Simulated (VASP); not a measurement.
# SiO2 (P3_121) in VASP: a series of runs

Aim: see how the results for SiO2 move with the level of theory and the settings. Levels: PBE+D3(BJ), PBE, LDA, r2SCAN. Tasks: relaxation of cell and atoms.

All numbers are computed with VASP 6.6.1; they aren't measurements. Logs are shortened: lines on timing, memory, paths and dates and some standing lists are left out, and cuts for length are marked.

## Step 1: Starting point

The structure is trigonal, space group P3_121 (No. 152). Conventional cell: a = 4.913 Å, b = 4.913 Å, c = 5.405 Å, α = 90.00°, β = 90.00°, γ = 120.00°. Si (site symmetry 2) has 4 O at 1.60 to 1.61 Å as nearest neighbours. Around O (site symmetry 1) lie 2 Si at 1.60 to 1.61 Å.

The cell comes from a database or a generator and needn't be the stable form of this composition.

## Step 2: Relaxation of cell and atoms, PBE+D3(BJ)

Contents of INCAR:

```
SYSTEM = SiO2
PREC = Accurate ; ENCUT = 600
EDIFF = 1E-6 ; ISMEAR = 0
SIGMA = 0.05 ; LREAL = .False.
LASPH = .True. ; NELM = 60
ALGO = Normal ; ISIF = 3
LWAVE = .False. ; LCHARG = .False.
GGA = PE ; IVDW = 12
IBRION = 2 ; NSW = 60
EDIFFG = -0.02
```

Contents of KPOINTS:

```
Automatic mesh
0
Gamma
  5 5 4
  0 0 0
```

Contents of POSCAR:

```
SiO2
1.0
    4.9130000000      0.0000000000      0.0000000000
   -2.4565000000      4.2547828088      0.0000000000
    0.0000000000      0.0000000000      5.4050000000
Si O
3 6
Direct
    0.4697000000      0.0000000000      0.3333333333
    0.0000000000      0.4697000000      0.6666666667
    0.5303000000      0.5303000000      0.0000000000
    0.4135000000      0.2669000000      0.2142333333
    0.7331000000      0.1466000000      0.5475666667
    0.8534000000      0.5865000000      0.8809000000
    0.2669000000      0.4135000000      0.7857666667
    0.1466000000      0.7331000000      0.4524333333
    0.5865000000      0.8534000000      0.1191000000
```

Potentials or basis: VASP PAW PBE potentials, release 64 (Si, O).

Launch:

```sh
cat potpaw_PBE.64/Si/POTCAR potpaw_PBE.64/O/POTCAR > POTCAR
mpirun -np 1 vasp_std > vasp.out
```

OUTCAR:

```text
SYSTEM = SiO2
   PREC = Accurate
   ENCUT = 600
   EDIFF = 1E-6
   ISMEAR = 0
   LREAL = .False.
   LASPH = .True.
   NELM = 60
   ISIF = 3
   GGA = PE
   IVDW = 12
   IBRION = 2
   NSW = 60
   EDIFFG = -0.02
 IVDW          = 12

 ion  position               nearest neighbor table
   1  0.470  0.000  0.333-   4 1.60   8 1.60   9 1.61   5 1.61   3 3.06   3 3.06   2 3.06   2 3.06

   2  0.000  0.470  0.667-   7 1.60   5 1.60   6 1.61   8 1.61   3 3.06   3 3.06   1 3.06   1 3.06

   3  0.530  0.530  0.000-   6 1.60   9 1.60   7 1.61   4 1.61   2 3.06   2 3.06   1 3.06   1 3.06

   4  0.413  0.267  0.214-   1 1.60   3 1.61
   5  0.733  0.147  0.548-   2 1.60   1 1.61
   6  0.853  0.587  0.881-   3 1.60   2 1.61
   7  0.267  0.413  0.786-   2 1.60   3 1.61
   8  0.147  0.733  0.452-   1 1.60   2 1.61
   9  0.587  0.853  0.119-   3 1.60   1 1.61

  LATTYP: Found a hexagonal cell.
 ALAT       =     4.9130000000
 C/A-ratio  =     1.1001424791

  Lattice vectors:

 A1 = (   4.9130000000,   0.0000000000,   0.0000000000)
 A2 = (  -2.4565000000,   4.2547828088,   0.0000000000)
 A3 = (   0.0000000000,   0.0000000000,   5.4050000000)

Analysis of symmetry for initial positions (statically):
=====================================================================
 Subroutine PRICEL returns:
 Original cell was already a primitive cell.

 Routine SETGRP: Setting up the symmetry group for a
 hexagonal supercell.

 Subroutine GETGRP returns: Found  6 space group operations
 (whereof  2 operations were pure point group operations)
 out of a pool of 24 trial point group operations.

The static configuration has the point symmetry C_2 .
 The point group associated with its full space group is D_3 .

Analysis of symmetry for dynamics (positions and initial velocities):
=====================================================================
 Subroutine PRICEL returns:
 Original cell was already a primitive cell.

 Routine SETGRP: Setting up the symmetry group for a
 hexagonal supercell.

 Subroutine GETGRP returns: Found  6 space group operations
 (whereof  2 operations were pure point group operations)
 out of a pool of 24 trial point group operations.

The dynamic configuration has the point symmetry C_2 .
 The point group associated with its full space group is D_3 .

 Subroutine INISYM returns: Found  6 space group operations
 (whereof  2 operations are pure point group operations),
 and found     1 'primitive' translations

----------------------------------------------------------------------------------------

                                     Primitive cell

  volume of cell :     112.9848

  direct lattice vectors                    reciprocal lattice vectors
     4.913000000  0.000000000  0.000000000     0.203541624  0.117514812  0.000000000
    -2.456500000  4.254782809  0.000000000     0.000000000  0.235029623  0.000000000
     0.000000000  0.000000000  5.405000000     0.000000000  0.000000000  0.185013876

  length of vectors
     4.913000000  4.913000000  5.405000000     0.235029623  0.235029623  0.185013876

  position of ions in fractional coordinates (direct lattice)
     0.469700000  0.000000000  0.333333333
     0.000000000  0.469700000  0.666666667
     0.530300000  0.530300000  0.000000000
     0.413500000  0.266900000  0.214233333
     0.733100000  0.146600000  0.547566667
     0.853400000  0.586500000  0.880900000
     0.266900000  0.413500000  0.785766667
     0.146600000  0.733100000  0.452433333
     0.586500000  0.853400000  0.119100000

  ion indices of the primitive-cell ions
   primitive index   ion index
                 1           1
                 2           2
                 3           3
                 4           4
                 5           5
                 6           6
                 7           7
                 8           8
                 9           9

----------------------------------------------------------------------------------------

 KPOINTS: Automatic mesh

Automatic generation of k-mesh.
 Grid dimensions read from file:
 generate k-points for:    5    5    4

 Generating k-lattice:

  Cartesian coordinates                     Fractional coordinates (reciprocal lattice)
     0.040708325  0.023502962  0.000000000     0.200000000  0.000000000  0.000000000
     0.000000000  0.047005925  0.000000000     0.000000000  0.200000000  0.000000000
     0.000000000  0.000000000  0.046253469     0.000000000  0.000000000  0.250000000

  Length of vectors
     0.047005925  0.047005925  0.046253469

  Shift w.r.t. Gamma in fractional coordinates (k-lattice)
     0.000000000  0.000000000  0.000000000

 Subroutine IBZKPT returns following result:
 ===========================================

 Found     17 irreducible k-points:

 Following reciprocal coordinates:
            Coordinates               Weight
  0.000000  0.000000  0.000000      1.000000
  0.200000  0.000000  0.000000      6.000000
  0.400000 -0.000000  0.000000      6.000000
  0.200000  0.200000  0.000000      6.000000
  0.400000  0.200000  0.000000      6.000000
  0.000000  0.000000  0.250000      2.000000
[... 9 lines left out ...]
  0.200000  0.200000  0.500000      6.000000
  0.400000  0.200000  0.500000      6.000000
   k-points           NKPTS =     17   k-points in BZ     NKDIM =     17   number of bands    NBANDS=     29
   number of dos      NEDOS =    301   number of ions     NIONS =      9
   total plane-waves  NPLWV =  76800
   dimension x,y,z NGX =    40 NGY =   40 NGZ =   48
   dimension x,y,z NGXF=    80 NGYF=   80 NGZF=   96
   ions per type =               3   6
   NGX,Y,Z   is equivalent  to a cutoff of  13.54, 13.54, 14.76 a.u.
   NGXF,Y,Z  is equivalent  to a cutoff of  27.07, 27.07, 29.53 a.u.
 SYSTEM =  SiO2
   PREC   = accura    normal or accurate (medium, high low for compatibility)
   ISTART =      0    job   : 0-new  1-cont  2-samecut
   ICHARG =      2    charge: 1-file 2-atom 10-const
   ISPIN  =      1    spin polarized calculation?
   LNONCOLLINEAR =      F non collinear calculations
   LSORBIT =      F    spin-orbit coupling
   LASPH  =      T    aspherical Exc in radial PAW
   ENCUT  =  600.0 eV  44.10 Ry    6.64 a.u.   9.81  9.81 10.80*2*pi/ulx,y,z
   NELM   =     60;   NELMIN=  2; NELMDL= -5     # of ELM steps
   EDIFF  = 0.1E-05   stopping-criterion for ELM
   LREAL  =      F    real-space projection
   EDIFFG = -.2E-01   stopping-criterion for IOM
   NSW    =     60    number of steps for IOM
   IBRION =      2    ionic relax: 0-MD 1-quasi-New 2-CG
   NFREE  =      1    steps in history (QN), initial steepest desc. (CG)
   ISIF   =      3    stress and relaxation
   ISYM   =      2    0-nonsym 1-usesym 2-fastsym
   POTIM  = 0.5000    time-step for ionic-motion
   TEBEG  =    0.0;   TEEND  =   0.0 temperature during run
   PSTRESS=    0.0 pullay stress
   NELECT =      48.0000    total number of electrons
   NUPDOWN=      -1.0000    fix difference up-down
   EMIN   =  10.00;   EMAX   =-10.00  energy-range for DOS
   EFERMI =   0.00;   METHOD = LEGACY
   ISMEAR =     0;   SIGMA  =   0.05  broadening in eV -4-tet -1-fermi 0-gaus
   EFERMI_NEDOS =   21; number of points for ismear=-14 and -15
   IALGO  =     38    algorithm
   IMIX   =      4    mixing-type and parameters
     AMIX     =   0.40;   BMIX     =  1.00
     AMIX_MAG =   1.60;   BMIX_MAG =  1.00
  volume/ion in A,a.u.               =      12.55        84.72
  Fermi-wavevector in a.u.,A,eV,Ry     =   1.230690  2.325667 20.607351  1.514598
  Thomas-Fermi vector in A             =   2.365529
   LORBIT       =      0    0 simple, 1 ext, 2 COOP (PROOUT), +10 PAW based schemes
   GGA     = PE    functional components
   LHFCALC =     F    Hartree Fock is set to
   AEXX    =    0.0000 exact exchange contribution
   IVDW    =    12    specifies the selected vdW correction
   LEPSILON=     F    determine dielectric tensor
   LRPA    =     F    only Hartree local field effects (RPA)
 conjugate gradient relaxation of ions
 non-spin polarized calculation
 Gauss-broadening in eV      SIGMA  =   0.05
  energy-cutoff  :      600.00
  volume of cell :      112.98
 maximum number of plane-waves:      3792
 NGX is ok and might be reduce to    40
   NGX = 19   NGY = 19   NGZ = 21

--------------------------------------- Ionic step        1  -------------------------------------------

 number of electron      48.0000007 magnetization

 Free energy of the ion-electron system (eV)
  ---------------------------------------------------
  ext. energy  EPLUGINS =         0.00000000
  ---------------------------------------------------
  free energy    TOTEN  =       -71.04249921 eV

  energy without entropy =      -71.04249921  energy(sigma->0) =      -71.04249921

------------------------ aborting loop because EDIFF is reached ----------------------------------------

 Edisp (eV)   -1.28797

 E8    (eV) :    -0.4368

  FORCE on cell =-STRESS in cart. coord.  units (eV):
  Direction    XX          YY          ZZ          XY          YZ          ZX
  --------------------------------------------------------------------------------------
  -------------------------------------------------------------------------------------
  Total       3.88115     3.88115     3.57027     0.00000     0.00000     0.00000
  in kB      55.03648    55.03648    50.62805     0.00000     0.00000     0.00000
  external pressure =       53.57 kB  Pullay stress =        0.00 kB
[... 28 lines left out ...]
  energy  without entropy=      -72.3304680622  energy(sigma->0) =      -72.33046806

--------------------------------------- Ionic step        2  -------------------------------------------

 number of electron      47.9999996 magnetization

 E-fermi :   0.9244     XC(G=0):  -8.9712

 val. band max:        0.6525732604   @ k =   0.4000   0.2000   0.0000
 cond. band min:       6.1364643071   @ k =   0.0000   0.0000   0.0000
 fundamental gap:      5.4838910467
 Fermi energy:         0.9243895806

 k-point     1 :       0.0000    0.0000    0.0000
  band No.  band energies     occupation
      1     -18.4265      2.00000
      2     -17.0212      2.00000
      3     -17.0212      2.00000
      4     -16.4209      2.00000
      5     -16.4209      2.00000
      6     -16.4134      2.00000
[... 620 lines left out ...]
  FREE ENERGIE OF THE ION-ELECTRON SYSTEM (eV)
  ---------------------------------------------------
  free  energy   TOTEN  =       -72.3850092910 eV

  energy  without entropy=      -72.3850092910  energy(sigma->0) =      -72.38500929

[... ionic steps 4 to 23 ...]

--------------------------------------- Ionic step       24  -------------------------------------------

 number of electron      47.9999984 magnetization

------------------------ aborting loop because EDIFF is reached ----------------------------------------

 Edisp (eV)   -1.28637

 E8    (eV) :    -0.4366
[... 83 lines left out ...]
  energy  without entropy=      -72.3927575814  energy(sigma->0) =      -72.39275758

--------------------------------------- Ionic step       26  -------------------------------------------

 number of electron      47.9999985 magnetization

 Free energy of the ion-electron system (eV)
  ---------------------------------------------------
  ext. energy  EPLUGINS =         0.00000000
  ---------------------------------------------------
  free energy    TOTEN  =       -71.10567194 eV

  energy without entropy =      -71.10567194  energy(sigma->0) =      -71.10567194

 E-fermi :   1.3030     XC(G=0):  -9.2474

 val. band max:        1.0834651870   @ k =   0.4000   0.2000   0.0000
 cond. band min:       6.9425743651   @ k =   0.0000   0.0000   0.0000
 fundamental gap:      5.8591091781
 Fermi energy:         1.3029532750

 k-point     1 :       0.0000    0.0000    0.0000
  band No.  band energies     occupation
      1     -18.2188      2.00000
      2     -16.7228      2.00000
      3     -16.7228      2.00000
      4     -16.0681      2.00000
      5     -16.0681      2.00000
      6     -16.0589      2.00000
[... 573 lines left out ...]
  FREE ENERGIE OF THE ION-ELECTRON SYSTEM (eV)
  ---------------------------------------------------
  free  energy   TOTEN  =       -72.3929020466 eV

  energy  without entropy=      -72.3929020465  energy(sigma->0) =      -72.39290205

 reached required accuracy - stopping structural energy minimisation
```

Run time: 5.2 min. Hardware: 1 thread of Intel Xeon 6975P-C (Granite Rapids), shared host; peak memory 0.31 GiB.

Results:

| Property | Result |
| --- | --- |
| Free energy | -72.3929 eV |
| Relaxed volume | 12.58 Å³/atom |
| Relaxed cell | a = 4.907 Å, b = 4.907 Å, c = 5.431 Å, α = 90.00°, β = 90.00°, γ = 120.00° |
| Space group after relaxing (to 0.05 Å) | P3_121 (No. 152) |
| Energy gained by relaxing | 6.9 meV/atom |
| Ionic steps | 26 |
| Pressure after relaxing | 0.0 GPa |
| Largest force after relaxing | 0.018 eV/Å |
| Band gap on the k mesh | 5.86 eV, indirect (least direct gap 6.12 eV) |
| Dispersion energy per atom | -0.143 eV |

Forces on the atoms (eV/Å):
```
Si   0.014  0.000  0.000
Si  -0.007  0.012  0.000
Si  -0.007 -0.012  0.000
O    0.007 -0.003  0.015
O   -0.001  0.008  0.015
O   -0.007 -0.005  0.015
O   -0.007  0.005 -0.015
O    0.007  0.003 -0.015
O   -0.001 -0.008 -0.015
```

Step by step:
| step | energy change (eV) | largest force (eV/Å) | pressure (GPa) | volume (Å³) |
| --- | --- | --- | --- | --- |
| 1 | 0.0000 | 0.4188 | 5.36 | 112.98 |
| 2 | 0.0688 | 0.5842 | -7.10 | 119.99 |
| 3 | -0.0545 | 0.1261 | -0.01 | 115.70 |
| 4 | -0.0545 | 0.1211 | 0.08 | 115.65 |
| 5 | -0.0515 | 0.2688 | -0.43 | 115.83 |
| 6 | -0.0555 | 0.0464 | -0.08 | 115.71 |
| 7 | -0.0559 | 0.0369 | -0.14 | 115.64 |
| 8 | -0.0569 | 0.0265 | -0.31 | 115.45 |
| 9 | -0.0569 | 0.0782 | -0.66 | 115.06 |
| 10 | -0.0573 | 0.0486 | -0.48 | 115.25 |
| 11 | -0.0575 | 0.0461 | -0.42 | 115.18 |
| 12 | -0.0580 | 0.0484 | -0.23 | 114.95 |
| 13 | -0.0584 | 0.0644 | 0.14 | 114.49 |
| 14 | -0.0586 | 0.0547 | 0.16 | 114.43 |
| 15 | -0.0592 | 0.0594 | 0.23 | 114.25 |
| 16 | -0.0595 | 0.1394 | 0.36 | 113.89 |
| 17 | -0.0596 | 0.1149 | 0.32 | 114.00 |
| 18 | -0.0597 | 0.1110 | 0.31 | 113.98 |
| 19 | -0.0602 | 0.0985 | 0.28 | 113.91 |
| 20 | -0.0609 | 0.0745 | 0.23 | 113.79 |
| 21 | -0.0620 | 0.0471 | 0.11 | 113.53 |
| 22 | -0.0617 | 0.0773 | -0.17 | 113.03 |
| 23 | -0.0622 | 0.0241 | -0.01 | 113.32 |
| 24 | -0.0622 | 0.0257 | -0.02 | 113.29 |
| 25 | -0.0623 | 0.0228 | -0.02 | 113.27 |
| 26 | -0.0624 | 0.0175 | 0.00 | 113.22 |

Final structure:
```
Si O
1.0
     4.90664    0.00000    0.00000
    -2.45332    4.24927    0.00000
     0.00000    0.00000    5.43054
Si O
3 6
Direct
  0.46521 0.00000 0.33333
  0.00000 0.46521 0.66667
  0.53479 0.53479 0.00000
  0.40989 0.27465 0.22007
  0.72535 0.13524 0.55340
  0.86476 0.59011 0.88674
  0.27465 0.40989 0.77993
  0.13524 0.72535 0.44660
  0.59011 0.86476 0.11326
```

Levels at points of the mesh, in eV from the valence-band top:
```tsv
k point	band 21	band 22	band 23	band 24	band 25	band 26	band 27	band 28
(0.00, 0.00, 0.00)	-1.01	-0.78	-0.26	-0.26	5.86	9.21	9.21	9.78
(0.00, 0.00, 0.50)	-1.20	-0.27	-0.27	-0.06	7.83	7.83	9.07	9.58
```

Caveat: an odd mesh through Γ misses points on the zone boundary, where band edges often lie.

(Continued in part 2 of 3.)
